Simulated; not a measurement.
Theory: DFT PBE, scalar-relativistic, plane waves, PAW. Settings: cutoff 420 eV, Γ-centred meshes spaced at most about 0.3 Å⁻¹, and about 0.25 Å⁻¹ or finer for metals (2π included), Gaussian smearing. No spin polarisation.

Each guess is relaxed in cell and atoms at zero pressure, on a coarse mesh first where it starts far from rest and then on a converged one. The steps can't lower the symmetry of the start, but it can rise. Energies are static (0 K, no zero-point motion).

Two unrelaxed guesses for Al₃Sb₂P:

A.

```yaml
crystal:
  lattice:
    - [6.37557, 0.00000, 0.00000]
    - [-3.18778, 5.52140, 0.00000]
    - [0.00000, 0.00000, 3.33680]
  atoms:
    - { symbol: Al, position: [0.50000, 0.00000, 0.50000] }
    - { symbol: Al, position: [0.50000, 0.50000, 0.50000] }
    - { symbol: Al, position: [0.00000, 0.50000, 0.50000] }
    - { symbol: Sb, position: [0.33333, 0.66667, 0.00000] }
    - { symbol: Sb, position: [0.66667, 0.33333, 0.00000] }
    - { symbol: P, position: [0.00000, 0.00000, 0.00000] }
```

B.

```yaml
crystal:
  lattice:
    - [2.11845, -7.11522, 0.00000]
    - [2.11845, 7.11522, 0.00000]
    - [0.00000, 0.00000, 4.38427]
  atoms:
    - { symbol: Al, position: [0.50000, 0.50000, 0.50000] }
    - { symbol: Al, position: [0.31500, 0.68500, 0.00000] }
    - { symbol: Al, position: [0.68500, 0.31500, 0.00000] }
    - { symbol: Sb, position: [0.12500, 0.87500, 0.50000] }
    - { symbol: Sb, position: [0.87500, 0.12500, 0.50000] }
    - { symbol: P, position: [0.00000, 0.00000, 0.00000] }
```

Problem. Which guess leads to the lower structure, and by how much?

Solution. B ends lower, by 0.54 eV/atom. A: P6/mmm at 19.6 Å³/atom → P6/mmm at 26.1 Å³/atom; B: Cmmm at 22.0 Å³/atom → Cmmm at 22.2 Å³/atom. Counting P or Sb atoms around Al (for each partner element, those within 1.25 times its shortest distance or 1.15 times the sum of covalent radii, where it is the nearest in units of that sum or under 1.3; a plus sign parts groups by distance over the sum of covalent radii; a slash parts the counts of unlike sites), the end of A has Al 4 and the end of B has Al 4/4+4. End of A. Conventional cell: a = 6.857 Å, c = 3.845 Å. Al has 4 Sb at 2.76 Å, 4 Al at 3.43 Å, 2 Al at 3.84 Å and 4 P at 3.93 Å; Sb has 6 Al at 2.76 Å, 5 Sb at 3.84–3.96 Å and 3 P at 3.96 Å; P is surrounded by 2 P at 3.84 Å, 12 Al at 3.93 Å and 6 Sb at 3.96 Å (long against covalent radii, as for large ions). End of B. Conventional cell: a = 3.406 Å, b = 21.956 Å, c = 3.564 Å. Al on a site of symmetry mmm has 4 P at 2.46 Å and 4 Sb at 3.25 Å; Sb is surrounded by 4 Al at 2.96 Å, 2 Al at 3.25 Å, 2 P at 3.29 Å and 4 Sb at 3.41–3.56 Å; P has 4 Al at 2.46 Å and 4 Sb at 3.29 Å; 1 more site not described.

Ends held by symmetry can be saddle points. Neither end is the lowest form computed: that has space group P4mm (No. 99) and lies 95 meV/atom below the better end. Even the lowest of the cells shown lies +0.17 eV/atom against the elements. These runs have no spin–orbit coupling, which can matter for Sb. P stands nearly free of neighbours here, and without spin polarisation the energy of such atoms comes out too high. Some structure types and database cells were kept out of the candidates from the start, so a known form may be missing.
